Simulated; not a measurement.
## Calculated ¹²³Sb nuclear quadrupole resonance for Rb2Li3SbO5

Cell: an entry of the Crystallography Open Database (COD), relaxed with r2SCAN at fixed cell and then changed (all 2 Li of one site replaced by Rb, ions relaxed).

Space group C2/m (No. 12); a = 9.7240, b = 3.9840, c = 5.7920 Å, β = 109.04°.

| site | Wyckoff | site symmetry | x | y | z |
| --- | --- | --- | --- | --- | --- |
| Li1 | 4i | m | 0.3477 | 0.0000 | 0.1356 |
| Li3 | 2c | 2/m | 0.0000 | 0.0000 | 0.5000 |
| Rb | 4i | m | 0.2916 | 0.0000 | 0.6589 |
| Sb | 2a | 2/m | 0.0000 | 0.0000 | 0.0000 |
| O7 | 4i | m | 0.1708 | 0.0000 | 0.9295 |
| O9 | 4i | m | 0.0890 | 0.0000 | 0.3276 |
| O11 | 2b | 2/m | 0.5000 | 0.0000 | 0.0000 |

One atom of each set is listed; the run and its k-mesh use a cell of 11 atoms with edges of 5.25, 5.25, 5.79 Å.

Computed with an electronic-structure code: DFT, r2SCAN, plane waves and PAW, scalar-relativistic, 500 eV cutoff, Γ-centred 6×6×4 k-points, Fermi–Dirac smearing 0.02 eV.

¹²³Sb: I = 7/2, Q = -692.0 mb (year-2017 value). Static lattice, zero field.

**Question.** At which frequencies do the ¹²³Sb NQR lines lie?

**Answer.** For I = 7/2 and η = 0 the lines are |C_Q|/14 times 1, 2 and 3; η shifts the lowest up most.

```json
{"site": "Sb", "atoms": "1", "V_zz (10²¹ V/m²)": "34.8", "C_Q (MHz)": "-583", "η": "0.15", "line frequencies (MHz)": "44.9, 82.3, 124.6"}
```

**Question.** And for ¹²¹Sb (I = 5/2, Q = -543.0 mb) on Sb?

**Answer.** C_Q scales with Q to -457 MHz, with lines at 70.3, 136.6 MHz.

The substituted crystal keeps its parent's cell, where the r2SCAN pressure is 78 GPa, so with r2SCAN the cell would grow if it were relaxed. Without spin–orbit coupling (the program notes it for Sb) the gradients can shift by some per cent, and by up to a factor of two, as the program warns. With these PAW files V_zz is typically within 2 to 3 % of all-electron values, but misses above 10 % occur on Sb.

Cost: the run behind this (11 atoms in its input) took 2.8 min (wall time) on one thread of Intel Xeon 6975P-C (Granite Rapids). Command: `dft run input.yaml --threads 1 --pin off --max-ram 3072MiB --backend cpu --events-out ev --progress --plain --runs-dir out`. The host was shared, and the program was a development build.
